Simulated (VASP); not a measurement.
Here is a VASP 6.6.1 calculation.

File INCAR:

```
PREC = Accurate
ENCUT = 520
EDIFF = 1E-7
ISMEAR = 0
SIGMA = 0.05
LREAL = F
LASPH = T
NELM = 100
ALGO = Normal
ISIF = 2
LWAVE = F
LCHARG = T
ISPIN = 2
MAGMOM = 3 0 0
LORBIT = 11
LMAXMIX = 4
LDAU = T
LDAUTYPE = 2
LDAUL = 2 -1
LDAUU = 4 0
LDAUJ = 0 0
LDAUPRINT = 1
GGA = PS
LELF = T
LVHAR = T
```

The input KPOINTS:

```
Automatic mesh
0
Gamma
  6 6 6
```

The input POSCAR:

```
FeS2
1.0
    0.0000000000      2.9180566800      2.9180566800
    2.9180566800      0.0000000000      2.9180566800
    2.9180566800      2.9180566800      0.0000000000
Fe S
1 2
Direct
    0.0000000000      0.0000000000      0.0000000000
    0.2500000000      0.2500000000      0.2500000000
    0.7500000000      0.7500000000      0.7500000000
```

Potentials or basis: VASP PAW PBE potentials, release 64 (Fe, S).

Command:

```bash
$ cat potpaw_PBE.64/Fe/POTCAR potpaw_PBE.64/S/POTCAR > POTCAR
$ mpirun -np 1 vasp_std > vasp.out
```

(1) What does it give for the pressure?

(2) Estimate the site moments.

(3) What does it give for the net moment?

Results:

(1) 2.7 GPa.

(2) Fe +3.68; S +0.09 μB.

(3) 4.03 μB per cell.

Caveat: the PAW data sets were made with another functional, which shifts forces and pressure a little; a cell with one magnetic atom can't hold antiferromagnetic order, which such compounds often take.

Run time: the PBEsol+U single point behind this (3 atoms in its input) needed 85 s (wall time) on one MPI rank of AMD EPYC 7571. The host was shared with other jobs, which can slow a run.
